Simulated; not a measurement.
All numbers below come from DFT PBE, scalar-relativistic, plane waves, PAW. All cells share a 420 eV cutoff and Γ-centred k meshes spaced at most about 0.3 Å⁻¹ (about 0.25 or finer for metals, 2π included). No spin polarisation.

Each guess is relaxed in cell and atoms at zero pressure, on a coarse mesh first where it starts far from rest and then on a converged one. The steps can't lower the symmetry of the start, but it can rise. Energies are static (0 K, no zero-point motion).

Two unrelaxed guesses for MgBe₂S₃:

A.

```cif
data_structure
_symmetry_space_group_name_H-M 'P4/mmm'
_symmetry_Int_Tables_number 123
_cell_length_a 4.0166
_cell_length_b 4.0166
_cell_length_c 6.0965
_cell_angle_alpha 90.000
_cell_angle_beta 90.000
_cell_angle_gamma 90.000
_cell_volume 98.35
loop_
_atom_site_label
_atom_site_type_symbol
_atom_site_symmetry_multiplicity
_atom_site_Wyckoff_symbol
_atom_site_fract_x
_atom_site_fract_y
_atom_site_fract_z
_atom_site_occupancy
Mg1 Mg 1 a 0.00000 0.00000 0.00000 1
Be1 Be 2 e 0.50000 0.00000 0.50000 1
S1 S 2 h 0.50000 0.50000 0.77639 1
S2 S 1 d 0.50000 0.50000 0.50000 1
```

B.

```cif
data_structure
_symmetry_space_group_name_H-M 'P-4m2'
_symmetry_Int_Tables_number 115
_cell_length_a 3.5705
_cell_length_b 3.5705
_cell_length_c 7.8660
_cell_angle_alpha 90.000
_cell_angle_beta 90.000
_cell_angle_gamma 90.000
_cell_volume 100.28
loop_
_atom_site_label
_atom_site_type_symbol
_atom_site_symmetry_multiplicity
_atom_site_Wyckoff_symbol
_atom_site_fract_x
_atom_site_fract_y
_atom_site_fract_z
_atom_site_occupancy
Mg1 Mg 1 a 0.00000 0.00000 0.00000 1
Be1 Be 2 g 0.00000 0.50000 0.73761 1
S1 S 1 b 0.50000 0.50000 0.00000 1
S2 S 2 g 0.00000 0.50000 0.37863 1
```

Question: Do they relax into the same structure? If not, which is lower?

Answer: No. B ends lower, by 0.90 eV/atom. A: P4/mmm at 16.4 Å³/atom → P4/mmm at 21.0 Å³/atom; B: P-4m2 at 16.7 Å³/atom → P-4m2 at 21.2 Å³/atom. Counting S atoms around Be and Mg (those within 1.25 times the shortest such distance or 1.15 times the sum of covalent radii; a plus sign parts nearer from farther groups; the shortest distance is added where it is long for a bond), the end of A has Mg 8 from 2.9 Å, Be 2 and the end of B has Mg 4, Be 1+4. The end of A holds S–S pairs (shortest 2.17 Å); in the end of B the shortest S–S distance is 3.34 Å. End of A. Conventional cell: a = 3.852 Å, c = 8.482 Å. Mg is surrounded by 8 S at 2.93 Å; Be is surrounded by 2 S at 1.93 Å; S on a site of symmetry 4mm is surrounded by 1 S at 2.17 Å and 4 Mg at 2.93 Å; 1 more site not described. End of B. Conventional cell: a = 3.344 Å, c = 11.396 Å. Mg has 4 S at 2.36 Å; Be has 1 S at 2.06 Å and 4 S at 2.41 Å; around S on a site of symmetry -4m2 lie 4 Mg at 2.36 Å; 1 more site not described.

Ends held by symmetry can be saddle points. Neither end is the lowest form computed: that has Mg and Be ordered on rock salt sites, space group P-3m1 (No. 164) and lies 107 meV/atom below the better end. Weakly bound directions are ill-defined at this level, which has no dispersion term (P-4m2, P4/mmm), and this can change margins and order among such cells. Some structure types and database cells were kept out of the candidates from the start, so a known form may be missing.
